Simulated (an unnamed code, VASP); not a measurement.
## GaN (generalised stacking fault on (001) of GaN (basal glide set)) in two plane-wave programs

Aim: how closely do two programs agree when they are given the same cell, functional and k mesh? The cell is taken from a series of runs on this material, whose earlier steps may have relaxed, scaled, displaced or heated it; both programs get it as it stands.

Method: plane waves, with VASP 6.6.1 beside it; PBE, in the unnamed code.

### Step 1. The starting structure

The cell holds 16 atoms: 8 N and 8 Ga. Cell: a = 3.220 Å, b = 3.220 Å, c = 21.060 Å, α = 94.8°, β = 85.2°, γ = 120.0°. It derives from GaN. 64 atoms of GaN, stacked on (0 0 1); one fault a cell: the periodic image above is shifted rigidly by 2.045 A along the in-plane vector of length 5.577 A (<112> type); atoms relaxed along the normal alone with the MACE-MP-0b2 potential. Lattice constants are starting values near those of PBE. Folded to one surface cell (a quarter of the atoms). The structure's axis is c.

Coordinates:

```
N Ga
1.0
     3.22000    0.00000    0.00000
    -1.61000    2.78860    0.00000
     1.77100   -1.02249   20.96000
N Ga
8 8
Direct
  0.23410 0.76590 0.27064
  0.85516 0.14484 0.39504
  0.14272 0.85728 0.51982
  0.76365 0.23635 0.64459
  0.05123 0.94877 0.76936
  0.67217 0.32783 0.89413
  0.95976 0.04024 0.01888
  0.58065 0.41935 0.14369
  0.19978 0.80022 0.36426
  0.82073 0.17927 0.48889
  0.10832 0.89168 0.61365
  0.72925 0.27075 0.73842
  0.01683 0.98317 0.86320
  0.63775 0.36225 0.98796
  0.92535 0.07465 0.11272
  0.54623 0.45377 0.23755
```

### Step 2. The unnamed code: single point, PBE, pair 1

The unnamed code runs on its default PAW (the set named soft_2) files.

A single point takes one fixed geometry, so differences don't come from the geometry; what else differs is listed under the comparison.

Contents of input.yaml:

```yaml
crystal:
  lattice:
    - [3.22, 0.0, 0.0]
    - [-1.61, 2.7886, 0.0]
    - [1.771, -1.02249, 20.96]
  atoms:
    - { symbol: "N", position: [0.2341, 0.7659, 0.27064] }
    - { symbol: Ga, position: [0.19978, 0.80022, 0.36426] }
    - { symbol: "N", position: [0.85516, 0.14484, 0.39504] }
    - { symbol: Ga, position: [0.82073, 0.17927, 0.48889] }
    - { symbol: "N", position: [0.14272, 0.85728, 0.51982] }
    - { symbol: Ga, position: [0.10832, 0.89168, 0.61365] }
    - { symbol: "N", position: [0.76365, 0.23635, 0.64459] }
    - { symbol: Ga, position: [0.72925, 0.27075, 0.73842] }
    - { symbol: "N", position: [0.05123, 0.94877, 0.76936] }
    - { symbol: Ga, position: [0.01683, 0.98317, 0.8632] }
    - { symbol: "N", position: [0.67217, 0.32783, 0.89413] }
    - { symbol: Ga, position: [0.63775, 0.36225, 0.98796] }
    - { symbol: "N", position: [0.95976, 0.04024, 0.01888] }
    - { symbol: Ga, position: [0.92535, 0.07465, 0.11272] }
    - { symbol: "N", position: [0.58065, 0.41935, 0.14369] }
    - { symbol: Ga, position: [0.54623, 0.45377, 0.23755] }
kpoints:
  mp_grid: { grid: [6, 6, 1] }
hamiltonian:
  xc: pbe
scf:
  occupations: { method: fermi_dirac, width: 0.025 }
output:
  forces: true
  stress: true
  populations: true
  dos:
    method: { smearing: { sigma: 0.08 } }
    de: 0.1
    projected: { site_lists: { Ga: [Ga], "N": ["N"] } }
  eigenvalues: true
  write_density: true
  write_potential: true
  volumetric_format: npy
```

Started as:

```console
> dft run input.yaml --threads 4 --pin off --max-ram 8192MiB --backend cpu --events-out ev --progress --plain --runs-dir out
```

Numbers of over 12 decimals in the logs are rounded to 6 here.

Log:

```text
Engine: dft, aarch64-unknown-linux-gnu
Pseudopotentials: kind: paw
Pseudopotential: N, paw, valence charge 5, recommended cutoff 420 eV (normal), N.paw
Pseudopotential: Ga, paw, valence charge 13, recommended cutoff 420 eV (normal), Ga.paw
Functional definition: PBE
  parameter kappa = 0.804
  parameter beta = 0.066725
  exchange = pbe_x(kappa = kappa, mu = beta*pi^2/3)
  correlation = pbe_c(beta = beta)
Crystal: 16 atoms, lattice volume = 188.206 Å³
Basis set: ecut = 420 eV, 3743 PW (Γ), exchange–correlation on 48×48×288 points (8 copies of the dense FFT grid, shifted against one another)
Bands: 88, of which v1, the nominal top of the filled ones, is band 72 counted from 1 (71 counted from 0)
Symmetry: 2 space group operations
Space group: Cm (ITA 8), of the structure as read, at distance tolerance 5.7e-5 Å
k-points: 13 of 36 (time reversal used)
Non-local potential: N, projectors of the file, l = 0: 2, l = 1: 2, l = 2: 1
Non-local potential: Ga, projectors of the file, l = 0: 2, l = 1: 2, l = 2: 3, l = 3: 1
PAW form: soft (Blöchl's): semilocal exchange-correlation on the pseudo side does not see the compensation charge
PAW one-centre angular grid: N, 110 points (default); XC on 64 Gauss nodes
PAW one-centre angular grid: Ga, 590 points (default); XC on 64 Gauss nodes
Initial density: superposition of atomic densities (neutral atoms: chi_scale 0, normalization atom), corrected by the library's trained network
Initial wavefunctions: pseudopotential atomic-orbital guess
Functional: x = pbe(κ = 0.804, μ = 0.219515), c = pbe(β = 0.066725)
SCF iter   1: F=—  HF=-33343.074621 eV  |F-HF|=—  |Δ(HF+E_count)|=         —  Δρ=9.87e-4  dr2=1.33e-2  ethr=1.77e-3  ⟨swp⟩=6.0  Hψ=3995  notcnv=0  defer=18
preconditioner: auto → Resta (q_TF=auto, 2.609 Å⁻¹)  ε∞=4.9  [insulator: Δε(μ)=1.473 eV  Ē_g=16.360 eV  σ=0.025 eV  W_gap=1.00  n_scr=70 (ndim 8)  ℏωp=32.5 eV  f_vac=0.008  D(μ)=0.00/eV (n_scr^D=0)  ε∞_Penn≈4.9]
SCF iter   2: F=—  HF=-33343.074692 eV  |F-HF|=—  |Δ(HF+E_count)|=   7.10e-5  Δρ=5.75e-4  dr2=6.95e-3  ethr=9.21e-6  ⟨swp⟩=2.0  Hψ=1693  notcnv=0  defer=86
SCF iter   3: F=—  HF=-33343.074338 eV  |F-HF|=—  |Δ(HF+E_count)|=   3.54e-4  Δρ=4.75e-4  dr2=6.09e-4  ethr=4.82e-6  ⟨swp⟩=2.2  Hψ=1607  notcnv=0  defer=86
SCF iter   4: F=—  HF=-33343.073992 eV  |F-HF|=—  |Δ(HF+E_count)|=   3.47e-4  Δρ=2.21e-4  dr2=1.29e-4  ethr=4.23e-7  ⟨swp⟩=2.0  Hψ=1923  notcnv=0  defer=86
SCF iter   5: F=—  HF=-33343.073984 eV  |F-HF|=—  |Δ(HF+E_count)|=   7.32e-6  Δρ=7.85e-5  dr2=1.12e-5  ethr=8.99e-8  ⟨swp⟩=2.0  Hψ=1335  notcnv=0  defer=86
SCF iter   6: F=—  HF=-33343.074024 eV  |F-HF|=—  |Δ(HF+E_count)|=   3.99e-5  Δρ=2.28e-5  dr2=8.20e-7  ethr=7.77e-9  ⟨swp⟩=2.0  Hψ=1395  notcnv=0  defer=117
SCF iter   7: F=-33343.074024 eV  HF=-33343.074024 eV  |F-HF|=6.06e-8  |Δ(HF+E_count)|=   2.95e-7  Δρ=5.92e-6  dr2=5.21e-8  ethr=6.94e-11  ⟨swp⟩=11.8  Hψ=8774  notcnv=0
SCF 1 converged in 7 iterations: F = -33343.074024 eV  dr2 = 5.21e-8
  greatest PAW one-centre occupation: 0.996 electrons in one spin orbital (limit 2), on the Ga atom at site 15 (counted from 0), in its partial waves of l = 2
SCF converged after 7 iterations
Free energy (F): -33343.074024 eV
Harris-Foulkes:  -33343.074024 eV  (|F-HF|=6.06e-8)
Internal energy: -33343.074024 eV  (E = F + TS)
E sigma→0 (E₀):  -33343.074024 eV
Fermi energy:    10.167412 eV
--- Per-component energies (eV) ---
  E_band       = -97.988047
  E_kinetic    = 1969.110109
  E_local      = -15804.669934  (includes V_loc(G=0)·N_el)
  E_nonlocal   = 3794.475751
  E_hartree    = 7256.354687
  E_xc         = -1027.364060
  E_vxc        = -1069.067500  (∫ρ·V_xc dr)
  E_paw        = -16963.317703  (= ΣΔE_a)
  E_vpaw       = -3500.542685  (= ΣTr[D̂ρ^β])
  E_aug_tail   = 0.000410  (compensation charges beyond the density's cutoff)
  E_ewald      = -12567.663283
  E_smearing   = -0.000000  (= −TS)
  E_closure    = -0.000000  (closes the sum)
  Σ components = -33343.074024   (vs F -33343.074024, Δ=0.00e0)
--- Forces (eV/Å), atoms counted from 1 ---
  atom   1  N     -2.28509639     1.31930101    -0.00654190
  atom   2  Ga    -0.05583541     0.03223659     0.00546004
  atom   3  N      0.01447592    -0.00835768    -0.00534268
  atom   4  Ga     0.00138133    -0.00079751     0.00678321
  atom   5  N      0.00063546    -0.00036688    -0.00820626
  atom   6  Ga     0.00051981    -0.00030011     0.01218520
  atom   7  N     -0.00045833     0.00026462    -0.01258837
  atom   8  Ga    -0.00045174     0.00026081     0.01299500
  atom   9  N      0.00056837    -0.00032815    -0.01052418
  atom  10  Ga     0.00074866    -0.00043224     0.00808710
  atom  11  N     -0.00035117     0.00020275    -0.01092898
  atom  12  Ga     0.00136432    -0.00078769     0.01027731
  atom  13  N      0.00758696    -0.00438033    -0.00900759
  atom  14  Ga    -0.02670968     0.01542084     0.00485356
  atom  15  N      0.10876902    -0.06279782    -0.00287714
  atom  16  Ga     2.23285833    -1.28914136     0.00537630
  max |Σ_I F_I| component: 5.49e-6 eV/Å
--- Stress (GPa, compression-positive) ---
        0.926618      -1.182933      -1.585174
       -1.182933      -0.439316       0.915200
       -1.585174       0.915200       0.924789
  P = ⅓ Tr σ = 0.4707 GPa (4.707 kbar)
--- Band table (eV; the first three rows and the last of 13) ---
  k-point 0: bands = [... 68 lower, 9.1970, 9.2223, 9.2732, 9.4299, 10.9049, 12.0710, 12.1742, 13.1904, ... 12 higher]
  k-point 1: bands = [... 68 lower, 8.7093, 8.8886, 8.9718, 9.0570, 12.4609, 12.9769, 13.1588, 14.1180, ... 12 higher]
  k-point 2: bands = [... 68 lower, 8.0857, 8.3253, 8.4255, 8.5625, 13.4939, 13.5570, 13.7689, 13.8919, ... 12 higher]
  k-point 12: bands = [... 68 lower, 7.8781, 7.9869, 8.0954, 8.3861, 13.0287, 13.3361, 13.7535, 13.9677, ... 12 higher]
--- Löwdin populations: 16 sites ---
  site symbol       q [e]
     0      N      5.7194
     1     Ga     12.2350
     2      N      5.7257
     3     Ga     12.2340
     4      N      5.7297
     5     Ga     12.2339
     6      N      5.7296
     7     Ga     12.2340
     8      N      5.7296
     9     Ga     12.2339
    10      N      5.7295
    11     Ga     12.2342
    12      N      5.7296
    13     Ga     12.2411
    14      N      5.7207
    15     Ga     12.2497
  spilling = 0.002016 (of n_electrons = 144.000000)
```

Elapsed: 8.7 s, on 4 threads of Arm Neoverse V1, shared host; peak memory 0.69 GiB.

### Step 3. VASP: single point, PBE, pair 1

The same cell, functional, mesh and smearing now go to VASP, with its own data sets.

Lines of VASP's logs that name or quote its potential files are left out.

Contents of INCAR:

```
SYSTEM = GaN
PREC = Accurate
ENCUT = 600
EDIFF = 1E-06
NELM = 120
ISMEAR = -1
SIGMA = 0.025
LREAL = .FALSE.
ALGO = Normal
GGA = PE
NBANDS = 89
LORBIT = 11
LWAVE = .FALSE.
LCHARG = .FALSE.
ISIF = 2
LASPH = .TRUE.
GGA_COMPAT = .FALSE.
EFERMI = MIDGAP
KPAR = 4
```

Contents of POSCAR:

```
GaN
1.0
    3.2200000000      0.0000000000      0.0000000000
   -1.6100000000      2.7886000000      0.0000000000
    1.7710000000     -1.0224900000     20.9600000000
N Ga
8 8
Direct
    0.2341000000      0.7659000000      0.2706400000
    0.8551600000      0.1448400000      0.3950400000
    0.1427200000      0.8572800000      0.5198200000
    0.7636500000      0.2363500000      0.6445900000
    0.0512300000      0.9487700000      0.7693600000
    0.6721700000      0.3278300000      0.8941300000
    0.9597600000      0.0402400000      0.0188800000
    0.5806500000      0.4193500000      0.1436900000
    0.1997800000      0.8002200000      0.3642600000
    0.8207300000      0.1792700000      0.4888900000
    0.1083200000      0.8916800000      0.6136500000
    0.7292500000      0.2707500000      0.7384200000
    0.0168300000      0.9831700000      0.8632000000
    0.6377500000      0.3622500000      0.9879600000
    0.9253500000      0.0746500000      0.1127200000
    0.5462300000      0.4537700000      0.2375500000
```

Contents of KPOINTS:

```
Automatic mesh
0
Gamma
6 6 1
0 0 0
```

The projector-augmented-wave data sets are N and Ga_d (PBE family, release 64).

Started as:

```console
> mpirun -np 4 vasp_std
```

Log:

```text
[banner, memory and clock lines left out]
running    4 mpi-ranks, on    1 nodes
 distrk:  each k-point on    1 cores,    4 groups
 distr:  one band on    1 cores,    1 groups

 POSCAR found type information on POSCAR N Ga
 POSCAR found :  2 types and      16 ions
 LDA part: xc-table for (Slater+PW92), standard interpolation
 POSCAR, INCAR and KPOINTS ok, starting setup
 FFT: planning ... GRIDC
 FFT: planning ... GRID_SOFT
 FFT: planning ... GRID
 WAVECAR not read
 entering main loop
       N       E                     dE             d eps       ncg     rms          rms(c)
DAV:   1     0.216164977127E+04    0.21616E+04   -0.63402E+04  2594   0.326E+03
DAV:   2     0.452067315279E+03   -0.17096E+04   -0.16029E+04  2314   0.934E+02
DAV:   3    -0.485944461716E+02   -0.50066E+03   -0.46661E+03  2842   0.299E+02
DAV:   4    -0.107827685867E+03   -0.59233E+02   -0.57922E+02  2604   0.104E+02
DAV:   5    -0.112772133195E+03   -0.49444E+01   -0.49035E+01  3314   0.307E+01    0.215E+01
DAV:   6    -0.962347947401E+02    0.16537E+02   -0.52751E+01  3986   0.571E+01    0.573E+00
DAV:   7    -0.971568912312E+02   -0.92210E+00   -0.11282E+01  2684   0.132E+01    0.551E+00
DAV:   8    -0.970650787355E+02    0.91812E-01   -0.63629E-01  3324   0.821E+00    0.225E+00
DAV:   9    -0.970492384687E+02    0.15840E-01   -0.17434E-01  2828   0.448E+00    0.694E-01
DAV:  10    -0.970517869957E+02   -0.25485E-02   -0.45029E-02  2996   0.188E+00    0.392E-01
DAV:  11    -0.970517430239E+02    0.43972E-04   -0.69461E-03  3236   0.119E+00    0.152E-01
DAV:  12    -0.970521369283E+02   -0.39390E-03   -0.36770E-03  3556   0.632E-01    0.815E-02
DAV:  13    -0.970522241100E+02   -0.87182E-04   -0.12217E-03  2755   0.295E-01    0.682E-02
DAV:  14    -0.970522317448E+02   -0.76348E-05   -0.15839E-04  3220   0.184E-01    0.456E-02
DAV:  15    -0.970522262033E+02    0.55415E-05   -0.80650E-05  3898   0.787E-02    0.170E-02
DAV:  16    -0.970522265292E+02   -0.32593E-06   -0.28199E-05  3402   0.479E-02    0.477E-03
DAV:  17    -0.970522273529E+02   -0.82370E-06   -0.10412E-05  2564   0.267E-02    0.412E-03
DAV:  18    -0.970522276695E+02   -0.31658E-06   -0.56837E-07  1452   0.112E-02
   1 F= -.97052228E+02 E0= -.97052228E+02  d E =-.125046E-13
```

From OUTCAR (step 3):

```text
ion  position               nearest neighbor table
   1  0.234  0.766  0.271-  16 1.81   9 1.96  16 2.08  16 2.08
   2  0.855  0.145  0.395-  10 1.97   9 1.97   9 1.97   9 1.97
   3  0.143  0.857  0.520-  11 1.97  10 1.97  10 1.97  10 1.97
   4  0.764  0.236  0.645-  12 1.97  11 1.97  11 1.97  11 1.97
   5  0.051  0.949  0.769-  13 1.97  12 1.97  12 1.97  12 1.97
   6  0.672  0.328  0.894-  14 1.97  13 1.97  13 1.97  13 1.97
   7  0.960  0.040  0.019-  15 1.97  14 1.97  14 1.97  14 1.97
   8  0.581  0.419  0.144-  16 1.97  15 1.97  15 1.97  15 1.97
   9  0.200  0.800  0.364-   1 1.96   2 1.97   2 1.97   2 1.97
  10  0.821  0.179  0.489-   2 1.97   3 1.97   3 1.97   3 1.97
  11  0.108  0.892  0.614-   3 1.97   4 1.97   4 1.97   4 1.97
  12  0.729  0.271  0.738-   4 1.97   5 1.97   5 1.97   5 1.97
  13  0.017  0.983  0.863-   5 1.97   6 1.97   6 1.97   6 1.97
  14  0.638  0.362  0.988-   6 1.97   7 1.97   7 1.97   7 1.97
  15  0.925  0.075  0.113-   7 1.97   8 1.97   8 1.97   8 1.97
  16  0.546  0.454  0.238-   1 1.81   8 1.97   1 2.08   1 2.08

  LATTYP: Found a base centered monoclinic cell.
 ALAT       =     5.5772027003
 B/A-ratio  =     0.5773500828
 C/A-ratio  =     3.7760010806
 COS(beta)  =    -0.0971045711

 Subroutine GETGRP returns: Found  2 space group operations
 (whereof  2 operations were pure point group operations)

The static configuration has the point symmetry C_1h.

 Found     13 irreducible k-points:

   k-points           NKPTS =     13   k-points in BZ     NKDIM =     13   number of bands    NBANDS=     89

   dimension x,y,z NGX =    28 NGY =   28 NGZ =  168
   dimension x,y,z NGXF=    56 NGYF=   56 NGZF=  336

   ENCUT  =  600.0 eV  44.10 Ry    6.64 a.u.   6.43  6.43 42.06*2*pi/ulx,y,z

   NELECT =     144.0000    total number of electrons

 k-points in reciprocal lattice and weights: Automatic mesh
   0.00000000  0.00000000  0.00000000       0.028
   0.16666667  0.00000000 -0.00000000       0.111
   0.33333333  0.00000000 -0.00000000       0.111
   0.50000000  0.00000000 -0.00000000       0.056
   0.16666667  0.16666667 -0.00000000       0.056
   0.33333333  0.16666667 -0.00000000       0.111
   0.50000000  0.16666667 -0.00000000       0.111
  -0.33333333  0.16666667  0.00000000       0.111
  -0.16666667  0.16666667  0.00000000       0.056
   0.33333333  0.33333333 -0.00000000       0.056
   0.50000000  0.33333333 -0.00000000       0.111
  -0.33333333  0.33333333  0.00000000       0.056
   0.50000000  0.50000000 -0.00000000       0.028

 average (electrostatic) potential at core
       1 -62.2465       2 -62.1951       3 -62.2508       4 -62.3038       5 -62.3560
       6 -62.4103       7 -62.4629       8 -62.5271       9 -63.6685      10 -63.7122
      11 -63.7674      12 -63.8198      13 -63.8733      14 -63.9267      15 -63.9808
      16 -63.8403

 E-fermi :   5.9211

 k-point     1 :       0.0000    0.0000    0.0000
  band No.  band energies     occupation
    ...
     68       4.8389      2.00000
     69       4.9469      2.00000
     70       4.9719      2.00000
     71       5.0231      2.00000
     72       5.1825      2.00000
     73       6.6598      0.00000
     74       7.8242      0.00000
     75       7.9279      0.00000
     76       8.9394      0.00000
     77       9.0089      0.00000
    ...

 k-point     2 :       0.1667    0.0000   -0.0000
  band No.  band energies     occupation
    ...
     68       4.3624      2.00000
     69       4.4585      2.00000
     70       4.6377      2.00000
     71       4.7215      2.00000
     72       4.8073      2.00000
     73       8.2139      0.00000
     74       8.7296      0.00000
     75       8.9116      0.00000
     76       9.8690      0.00000
     77       9.9344      0.00000
    ...

 k-point     3 :       0.3333    0.0000   -0.0000
  band No.  band energies     occupation
    ...
     68       3.8059      2.00000
     69       3.8351      2.00000
     70       4.0747      2.00000
     71       4.1747      2.00000
     72       4.3128      2.00000
     73       9.2427      0.00000
     74       9.3058      0.00000
     75       9.5179      0.00000
     76       9.6417      0.00000
     77       9.8917      0.00000
    ...

  Total        0.9676212     -0.6040892      1.0106635     -1.3611404      1.0610224     -1.8377471
  in kB        8.2372565     -5.1425472      8.6036713    -11.5872432      9.0323706    -15.6445458
  external PRESSURE =       3.8994602 kB  Pullay stress =       0.0000000 kB

  energy-cutoff  :      600.00
  volume of cell :      188.21
      direct lattice vectors                 reciprocal lattice vectors
     3.220000000  0.000000000  0.000000000     0.310559006  0.179301442 -0.017493610
    -1.610000000  2.788600000  0.000000000     0.000000000  0.358602883  0.017493696
     1.771000000 -1.022490000 20.960000000     0.000000000  0.000000000  0.047709924

 POSITION                                       TOTAL-FORCE (eV/Angst)
 -----------------------------------------------------------------------------------
      0.00001      1.85906      5.67261        -2.245614      1.296505     -0.019729
      3.22004     -0.00002      8.28004         0.014452     -0.008344     -0.004864
     -0.00006      1.85910     10.89543         0.000702     -0.000406     -0.006496
      3.22000     -0.00000     13.51061        -0.000345      0.000199     -0.010919
     -0.00002      1.85908     16.12579         0.000666     -0.000385     -0.008934
      3.22009     -0.00005     18.74096        -0.000284      0.000164     -0.009373
      3.05908      0.09291      0.39572         0.007773     -0.004488     -0.007619
      1.44901      1.02248      3.01174         0.108814     -0.062824     -0.002924
      0.00004      1.85904      7.63489        -0.056190      0.032441      0.002205
      3.21995      0.00003     10.24713         0.001288     -0.000744      0.004628
     -0.00004      1.85909     12.86210         0.000624     -0.000360      0.010526
      3.22002     -0.00001     15.47728        -0.000636      0.000367      0.011238
      0.00002      1.85905     18.09267         0.000506     -0.000292      0.006741
      3.22001     -0.00001     20.70764         0.001225     -0.000707      0.008706
      3.05907      0.09291      2.36261        -0.027120      0.015658      0.004864
      1.44899      1.02249      4.97905         2.194138     -1.266786      0.021952
 -----------------------------------------------------------------------------------
    total drift:                               -0.000259      0.000148     -0.001424

  FREE ENERGIE OF THE ION-ELECTRON SYSTEM (eV)
  ---------------------------------------------------
  free  energy   TOTEN  =       -97.0522276695 eV

  energy  without entropy=      -97.0522276695  energy(sigma->0) =      -97.05222767

 total charge
# of ion       s       p       d       tot
------------------------------------------
    1        1.225   2.492   0.000   3.716
    2        1.222   2.493   0.000   3.715
    3        1.222   2.494   0.000   3.715
    4        1.222   2.493   0.000   3.715
    5        1.222   2.493   0.000   3.715
    6        1.222   2.493   0.000   3.715
    7        1.222   2.493   0.000   3.715
    8        1.223   2.490   0.000   3.712
    9        0.782   0.865  10.164  11.811
   10        0.783   0.865  10.163  11.811
   11        0.782   0.864  10.163  11.810
   12        0.782   0.864  10.163  11.810
   13        0.782   0.864  10.163  11.810
   14        0.782   0.865  10.163  11.810
   15        0.784   0.866  10.162  11.813
   16        0.797   0.872  10.167  11.835
--------------------------------------------------
tot         16.053  26.866  81.310 124.230

[... 3 further parts left out ...]
```

The run ends at a pressure of 0.39 GPa, with forces up to 2.6 eV/Å.

(Continued in part 2 of 2.)

[Lines on the potential files, build, host, timing and source positions are cut from VASP's logs without a mark.]

[Logs are printed without paths, hosts, clocks, repeated set-up lines and the standing remarks that a program may print on its own settings, such as how far it seeks lower states.]

[Hosts, paths, dates, database ids (printed as entryN), source tags and the programs' standing remarks are cut or masked in the printed files.]

[VASP runs that did not converge can be left out without a line of their own.]
